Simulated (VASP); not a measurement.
# Fe3Co (P6/mmm) in VASP: reference runs

Reference runs on Fe3Co: the cell as given.

Program: VASP 6.6.1. These are calculated values, not measurements. Logs are shortened: lines on timing, memory, paths and dates and some standing lists are left out, and cuts for length are marked.

**1. Starting point**

The structure is hexagonal, space group P6/mmm (No. 191). Conventional cell: a = 4.166 Å, b = 4.166 Å, c = 3.327 Å, α = 90.00°, β = 90.00°, γ = 120.00°. Around Fe (site symmetry mmm) lie 4 Fe at 2.08 Å. Around Co (site symmetry 6/mmm) lie 12 Fe at 2.67 Å.

The cell was built by a generator and needn't be a form met in nature.

**2. Single point, PBE, collinear spin, ferromagnetic start**

File INCAR:

```
ALGO = Normal
EDIFF = 1E-7
ENCUT = 520
GGA = PE
ISIF = 2
ISMEAR = -1
ISPIN = 2
LASPH = T
LCHARG = F
LMAXMIX = 4
LORBIT = 11
LREAL = F
LWAVE = F
MAGMOM = 3 3 3 2
NBANDS = 28
NELM = 150
PREC = Accurate
SIGMA = 0.05
```

File KPOINTS:

```
k-points
0
Gamma
  7 7 8
```

File POSCAR:

```
Fe3Co
1.0
    4.1657346100      0.0000000000      0.0000000000
   -2.0828673000      3.6076320000      0.0000000000
    0.0000000000      0.0000000000      3.3268228900
Fe Co
3 1
Direct
    0.5000000000      0.0000000000      0.0000000000
    0.0000000000      0.5000000000      0.0000000000
    0.5000000000      0.5000000000      0.0000000000
    0.0000000000      0.0000000000      0.5000000000
```

Potentials or basis: VASP PAW PBE potentials, release 64 (Fe, Co).

Started as:

```
> cat potpaw_PBE.64/Fe/POTCAR potpaw_PBE.64/Co/POTCAR > POTCAR
> mpirun -np 1 vasp_std > vasp.out
```

OUTCAR:

```text
EDIFF = 1E-7
   ENCUT = 520
   GGA = PE
   ISIF = 2
   ISMEAR = -1
   ISPIN = 2
   LASPH = T
   LORBIT = 11
   LREAL = F
   NELM = 150
   PREC = Accurate

 ion  position               nearest neighbor table
   1  0.500  0.000  0.000-   3 2.08   3 2.08   2 2.08   2 2.08   4 2.67   4 2.67   4 2.67   4 2.67

   2  0.000  0.500  0.000-   3 2.08   3 2.08   1 2.08   1 2.08   4 2.67   4 2.67   4 2.67   4 2.67

   3  0.500  0.500  0.000-   1 2.08   1 2.08   2 2.08   2 2.08   4 2.67   4 2.67   4 2.67   4 2.67

   4  0.000  0.000  0.500-   2 2.67   2 2.67   2 2.67   2 2.67   1 2.67   1 2.67   1 2.67   1 2.67
                             3 2.67   3 2.67   3 2.67   3 2.67

  LATTYP: Found a hexagonal cell.
 ALAT       =     4.1657346100
 C/A-ratio  =     0.7986161389

  Lattice vectors:

 A1 = (   4.1657346100,   0.0000000000,   0.0000000000)
 A2 = (  -2.0828673000,   3.6076320000,   0.0000000000)
 A3 = (   0.0000000000,   0.0000000000,   3.3268228900)

Analysis of symmetry for initial positions (statically):
=====================================================================
 Subroutine PRICEL returns:
 Original cell was already a primitive cell.

 Routine SETGRP: Setting up the symmetry group for a
 hexagonal supercell.

 Subroutine GETGRP returns: Found 24 space group operations
 (whereof 24 operations were pure point group operations)
 out of a pool of 24 trial point group operations.

The static configuration has the point symmetry D_6h.

Analysis of symmetry for dynamics (positions and initial velocities):
=====================================================================
 Subroutine PRICEL returns:
 Original cell was already a primitive cell.

 Routine SETGRP: Setting up the symmetry group for a
 hexagonal supercell.

 Subroutine GETGRP returns: Found 24 space group operations
 (whereof 24 operations were pure point group operations)
 out of a pool of 24 trial point group operations.

The dynamic configuration has the point symmetry D_6h.

Analysis of structural, dynamic, and magnetic symmetry:
=====================================================================
 Subroutine PRICEL returns:
 Original cell was already a primitive cell.

 Routine SETGRP: Setting up the symmetry group for a
 hexagonal supercell.

 Subroutine GETGRP returns: Found 24 space group operations
 (whereof 24 operations were pure point group operations)
 out of a pool of 24 trial point group operations.

The overall configuration has the point symmetry D_6h.

 Subroutine INISYM returns: Found 24 space group operations
 (whereof 24 operations are pure point group operations),
 and found     1 'primitive' translations

----------------------------------------------------------------------------------------

                                     Primitive cell

  volume of cell :      49.9969

  direct lattice vectors                    reciprocal lattice vectors
     4.165734610  0.000000000  0.000000000     0.240053698  0.138595067  0.000000000
    -2.082867300  3.607632000  0.000000000     0.000000000  0.277190135  0.000000000
     0.000000000  0.000000000  3.326822890     0.000000000  0.000000000  0.300587087

  length of vectors
     4.165734610  4.165734610  3.326822890     0.277190135  0.277190135  0.300587087

  position of ions in fractional coordinates (direct lattice)
     0.500000000  0.000000000  0.000000000
     1.000000000  0.500000000  0.000000000
     0.500000000  0.500000000  0.000000000
     0.000000000  0.000000000  0.500000000

  ion indices of the primitive-cell ions
   primitive index   ion index
                 1           1
                 2           2
                 3           3
                 4           4

----------------------------------------------------------------------------------------

 KPOINTS: k-points

Automatic generation of k-mesh.
 Grid dimensions read from file:
 generate k-points for:    7    7    8

 Generating k-lattice:

  Cartesian coordinates                     Fractional coordinates (reciprocal lattice)
     0.034293385  0.019799295  0.000000000     0.142857143 -0.000000000  0.000000000
     0.000000000  0.039598591  0.000000000     0.000000000  0.142857143  0.000000000
     0.000000000  0.000000000  0.037573386     0.000000000  0.000000000  0.125000000

  Length of vectors
     0.039598591  0.039598591  0.037573386

  Shift w.r.t. Gamma in fractional coordinates (k-lattice)
     0.000000000  0.000000000  0.000000000

 Subroutine IBZKPT returns following result:
 ===========================================

 Found     40 irreducible k-points:

 Following reciprocal coordinates:
            Coordinates               Weight
  0.000000  0.000000  0.000000      1.000000
  0.142857 -0.000000  0.000000      6.000000
  0.285714  0.000000  0.000000      6.000000
  0.428571 -0.000000  0.000000      6.000000
  0.142857  0.142857  0.000000      6.000000
  0.285714  0.142857  0.000000     12.000000
[... 16 lines left out ...]
  0.428571  0.142857  0.250000     12.000000
  0.285714  0.285714  0.250000     12.000000
 [... further k-points ...]
   k-points           NKPTS =     40   k-points in BZ     NKDIM =     40   number of bands    NBANDS=     28
   number of dos      NEDOS =    301   number of ions     NIONS =      4
   total plane-waves  NPLWV =  28672
   dimension x,y,z NGX =    32 NGY =   32 NGZ =   28
   dimension x,y,z NGXF=    64 NGYF=   64 NGZF=   56
   ions per type =               3   1
   NGX,Y,Z   is equivalent  to a cutoff of  12.77, 12.77, 13.99 a.u.
   NGXF,Y,Z  is equivalent  to a cutoff of  25.54, 25.54, 27.98 a.u.
 SYSTEM =  unknown system
   PREC   = accura    normal or accurate (medium, high low for compatibility)
   ISTART =      0    job   : 0-new  1-cont  2-samecut
   ICHARG =      2    charge: 1-file 2-atom 10-const
   ISPIN  =      2    spin polarized calculation?
   LNONCOLLINEAR =      F non collinear calculations
   LSORBIT =      F    spin-orbit coupling
   LASPH  =      T    aspherical Exc in radial PAW
   ENCUT  =  520.0 eV  38.22 Ry    6.18 a.u.   7.75  7.75  6.19*2*pi/ulx,y,z
   NELM   =    150;   NELMIN=  2; NELMDL= -5     # of ELM steps
   EDIFF  = 0.1E-06   stopping-criterion for ELM
   LREAL  =      F    real-space projection
   EDIFFG = 0.1E-05   stopping-criterion for IOM
   NSW    =      0    number of steps for IOM
   IBRION =     -1    ionic relax: 0-MD 1-quasi-New 2-CG
   NFREE  =      0    steps in history (QN), initial steepest desc. (CG)
   ISIF   =      2    stress and relaxation
   ISYM   =      2    0-nonsym 1-usesym 2-fastsym
   POTIM  = 0.5000    time-step for ionic-motion
   TEBEG  =    0.0;   TEEND  =   0.0 temperature during run
   PSTRESS=    0.0 pullay stress
   NELECT =      33.0000    total number of electrons
   NUPDOWN=      -1.0000    fix difference up-down
   EMIN   =  10.00;   EMAX   =-10.00  energy-range for DOS
   EFERMI =   0.00;   METHOD = LEGACY
   ISMEAR =    -1;   SIGMA  =   0.05  broadening in eV -4-tet -1-fermi 0-gaus
   EFERMI_NEDOS =   21; number of points for ismear=-14 and -15
   IALGO  =     38    algorithm
   IMIX   =      4    mixing-type and parameters
     AMIX     =   0.40;   BMIX     =  1.00
     AMIX_MAG =   1.60;   BMIX_MAG =  1.00
  volume/ion in A,a.u.               =      12.50        84.35
  Fermi-wavevector in a.u.,A,eV,Ry     =   1.425383  2.693584 27.643192  2.031717
  Thomas-Fermi vector in A             =   2.545773
   LORBIT       =     11    0 simple, 1 ext, 2 COOP (PROOUT), +10 PAW based schemes
   GGA     = PE    functional components
   LHFCALC =     F    Hartree Fock is set to
   AEXX    =    0.0000 exact exchange contribution
   IVDW    =     0    specifies the selected vdW correction
   LEPSILON=     F    determine dielectric tensor
   LRPA    =     F    only Hartree local field effects (RPA)
 spin polarized calculation
  energy-cutoff  :      520.00
  volume of cell :       50.00
 maximum number of plane-waves:      1368
 NGX is ok and might be reduce to    32
   NGX = 15   NGY = 15   NGZ = 13

 number of electron      33.0000000 magnetization      11.0000000

 number of electron      32.9999985 magnetization       7.4490189

 Free energy of the ion-electron system (eV)
  ---------------------------------------------------
  ext. energy  EPLUGINS =         0.00000000
  ---------------------------------------------------
  free energy    TOTEN  =       -27.08107233 eV

  energy without entropy =      -27.03473814  energy(sigma->0) =      -27.05790524

 E-fermi :   5.9570     XC(G=0): -12.3877

 val. band max:        5.9541265166   @ k =   0.2857   0.2857   0.3750
 cond. band min:       5.9603102358   @ k =   0.2857   0.0000   0.5000
 fundamental gap:      0.0061837192
 Fermi energy:         5.9570329308

 spin component 1

 k-point     1 :       0.0000    0.0000    0.0000
  band No.  band energies     occupation
      1      -2.0968      1.00000
      2      -0.5234      1.00000
      3       1.1025      1.00000
      4       1.2766      1.00000
      5       1.2766      1.00000
      6       1.4145      1.00000
[... 20 lines left out ...]
     27      15.7574      0.00000
     28      15.7574      0.00000

 k-point     2 :       0.1429   -0.0000    0.0000
  band No.  band energies     occupation
      1      -1.8273      1.00000
      2      -0.3273      1.00000
      3       1.2249      1.00000
      4       1.3353      1.00000
      5       1.4853      1.00000
      6       1.5384      1.00000
[... 20 lines left out ...]
     27      16.2077      0.00000
     28      17.1032      0.00000

 k-point     3 :       0.2857    0.0000    0.0000
  band No.  band energies     occupation
      1      -1.0656      1.00000
      2       0.1915      1.00000
      3       1.4204      1.00000
      4       1.6336      1.00000
      5       1.8681      1.00000
      6       2.0799      1.00000
[... 616 lines left out ...]
      3       1.7148      1.00000
      4       1.8136      1.00000
      5       2.2266      1.00000
      6       2.4226      1.00000
[... 20 lines left out ...]
     27      15.4022      0.00000
     28      19.2159      0.00000

 k-point    24 :       0.2857    0.2857    0.2500
  band No.  band energies     occupation
      1       1.1063      1.00000
      2       1.4622      1.00000
      3       1.6964      1.00000
      4       2.0346      1.00000
      5       2.1450      1.00000
      6       2.2107      1.00000
[... 20 lines left out ...]
     27      15.6907      0.00000
     28      17.0837      0.00000

 [... further k-points ...]

 spin component 2

 k-point     1 :       0.0000    0.0000    0.0000
  band No.  band energies     occupation
      1      -1.8502      1.00000
      2       0.7262      1.00000
      3       2.4595      1.00000
      4       2.4595      1.00000
      5       2.7559      1.00000
      6       3.1964      1.00000
[... 20 lines left out ...]
     27      16.7206      0.00000
     28      16.7206      0.00000

 k-point     2 :       0.1429   -0.0000    0.0000
  band No.  band energies     occupation
      1      -1.5829      1.00000
      2       0.9248      1.00000
      3       2.4942      1.00000
      4       2.6658      1.00000
      5       2.8946      1.00000
      6       3.3273      1.00000
[... 20 lines left out ...]
     27      17.1019      0.00000
     28      17.8916      0.00000

 k-point     3 :       0.2857    0.0000    0.0000
  band No.  band energies     occupation
      1      -0.8171      1.00000
      2       1.4027      1.00000
      3       2.5927      1.00000
      4       3.2196      1.00000
      5       3.2528      1.00000
      6       3.6705      1.00000
[... 616 lines left out ...]
      3       3.0692      1.00000
      4       3.1819      1.00000
      5       3.4214      1.00000
      6       3.7938      1.00000
[... 20 lines left out ...]
     27      16.1462      0.00000
     28      19.7326      0.00000

 k-point    24 :       0.2857    0.2857    0.2500
  band No.  band energies     occupation
      1       1.5629      1.00000
      2       2.3603      1.00000
      3       2.6317      1.00000
      4       3.4024      1.00000
      5       3.4123      1.00000
      6       3.6175      1.00000
[... 20 lines left out ...]
     27      16.3325      0.00000
     28      17.7135      0.00000

 [... further k-points ...]

------------------------ aborting loop because EDIFF is reached ----------------------------------------

  FORCE on cell =-STRESS in cart. coord.  units (eV):
  Direction    XX          YY          ZZ          XY          YZ          ZX
  --------------------------------------------------------------------------------------
  -------------------------------------------------------------------------------------
  Total       14.0996282     14.0996282     -8.7227448      0.0000000      0.0000000      0.0000000
  in kB      451.8296570    451.8296576   -279.5247310      0.0000006      0.0000000      0.0000000
  external PRESSURE =     208.0448612 kB  Pullay stress =       0.0000000 kB

 VOLUME and BASIS-vectors are now :
 -----------------------------------------------------------------------------
  energy-cutoff  :      520.00
  volume of cell :       50.00
      direct lattice vectors                 reciprocal lattice vectors
     4.165734610  0.000000000  0.000000000     0.240053698  0.138595067  0.000000000
    -2.082867300  3.607632000  0.000000000     0.000000000  0.277190135  0.000000000
     0.000000000  0.000000000  3.326822890     0.000000000  0.000000000  0.300587087

 POSITION                                       TOTAL-FORCE (eV/Angst)
 -----------------------------------------------------------------------------------
      2.08287      0.00000      0.00000        -0.000000      0.000000      0.000000
     -1.04143      1.80382      0.00000         0.000000      0.000000      0.000000
      1.04143      1.80382      0.00000        -0.000000      0.000000      0.000000
      0.00000      0.00000      1.66341        -0.000000      0.000000      0.000000
 -----------------------------------------------------------------------------------
    total drift:                               -0.000000      0.000000     -0.000000

  FREE ENERGIE OF THE ION-ELECTRON SYSTEM (eV)
  ---------------------------------------------------
  free  energy   TOTEN  =       -27.0810723301 eV

  energy  without entropy=      -27.0347381437  energy(sigma->0) =      -27.05790524

 total charge

# of ion       s       p       d       tot
------------------------------------------
    1        0.571   0.543   6.503   7.617
    2        0.571   0.543   6.503   7.617
    3        0.571   0.543   6.503   7.617
    4        0.414   0.395   7.182   7.991
--------------------------------------------------
tot          2.127   2.023  26.691  30.841

 magnetization (x)

# of ion       s       p       d       tot
------------------------------------------
    1        0.007  -0.010   1.914   1.911
    2        0.007  -0.010   1.914   1.911
    3        0.007  -0.010   1.914   1.911
    4       -0.016  -0.023   1.690   1.651
--------------------------------------------------
tot          0.005  -0.054   7.432   7.383
```

It took 68 s on 1 thread of Intel Xeon Platinum 8559C (Emerald Rapids), shared host; peak memory 0.23 GiB.

Results:

* Free energy: -27.0811 eV
* Pressure: 20.8 GPa
* Band gap on the k mesh: none (metal or under the smearing width)
* Net moment: 7.45 μB per cell
* Site moments: Fe +1.91; Co +1.65 μB
* Valence electrons inside the program's atomic spheres: Fe 7.62; Co 7.99

Caveat: so large a pressure means that the cell lies far from this level's equilibrium, or that cutoff or potentials fall short.
